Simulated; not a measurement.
Level of theory: DFT PBE, scalar-relativistic, plane waves, PAW. Settings: cutoff 420 eV, Γ-centred meshes spaced at most about 0.3 Å⁻¹ (2π included), Gaussian smearing. No spin polarisation in the final relaxations.

These are static total energies at zero pressure.

Two relaxed structures of Zn3CdS4:

A.

```
CELL_PARAMETERS angstrom
3.92010 0.00000 0.00000
-1.96005 3.39491 0.00000
0.00000 0.00000 12.96084
ATOMIC_POSITIONS crystal
Zn 0.33333 0.66667 0.50265
Zn 0.66667 0.33333 0.26196
Zn 0.66667 0.33333 0.74279
Cd 0.33333 0.66667 0.00642
S 0.33333 0.66667 0.20319
S 0.33333 0.66667 0.68477
S 0.66667 0.33333 0.44404
S 0.66667 0.33333 0.92417
```

B.

```
CELL_PARAMETERS angstrom
3.91748 0.00000 0.00000
0.00000 7.87645 0.00000
0.00000 0.00000 5.57360
ATOMIC_POSITIONS crystal
Zn 0.50000 0.25954 0.49952
Zn 0.00000 0.50000 0.99897
Zn 0.50000 0.74046 0.49952
Cd 0.00000 0.00000 0.99807
S 0.50000 0.00000 0.28644
S 0.00000 0.26506 0.73804
S 0.50000 0.50000 0.24139
S 0.00000 0.73494 0.73804
```

Question: Which form is favoured at zero pressure, and by what margin per atom?

Answer: B is lower, by 13 meV/atom. A has Zn and Cd ordered on wurtzite sites, space group P3m1 (No. 156), 21.6 Å³/atom and a gap of 1.53 eV on its mesh; B has Zn and Cd ordered on zinc blende sites, space group Pmm2 (No. 25), 21.5 Å³/atom and a gap of 1.64 eV. In A, Zn on its first site is surrounded by 4 S at 2.36–2.39 Å; Cd has 4 S at 2.50–2.55 Å; S on its first site is surrounded by 3 Zn at 2.39 Å and 1 Cd at 2.55 Å; 5 more sites not described. In B, Zn on a site of symmetry m has 4 S at 2.36–2.38 Å; Cd is surrounded by 4 S at 2.53–2.54 Å; S on a site of symmetry mm2 has 2 Zn at 2.36 Å and 2 Cd at 2.53 Å; 3 more sites not described. Both come from invented guesses.

Kohn–Sham gaps at this level usually fall short of measured ones. With atoms moved at random, Pmm2 came back. Other cells relaxed within their symmetry can be saddle points.

The preference for B by 13 meV/atom shouldn't be read as a plain preference for zinc blende over wurtzite, because the cation order changes along with the stacking. In A, Cd fills entire basal layers that must share one in-plane lattice constant with the Zn layers. Cd is the larger cation, so its layer is squeezed in the plane and relaxes along the axis, consistent with the spread of Cd–S distances, 2.50–2.55 Å. B interleaves Cd with Zn more evenly, and its Cd–S bonds are nearly equal at 2.53–2.54 Å. This size mismatch probably accounts for much of the energy difference, since the two stackings usually lie very close in energy in both ZnS and CdS.

The gaps run against the usual order, in which wurtzite has the slightly wider one. Layered Cd order in A, through strain and internal polar fields, may be responsible. The comparison doesn't show that B is stable against separation into ZnS and CdS.

Timing: of two of the runs behind this (PBE cell relaxation; inputs of 8 atoms), the shorter needed 1.9 min of wall time and the longer 4 min, on one thread of Arm Neoverse V1. Launch command: `dft run input.yaml --threads 1 --pin off --max-ram 2560MiB --backend cpu --events-out ev --progress --plain --runs-dir out`. The hosts were shared, and the program was a development build.
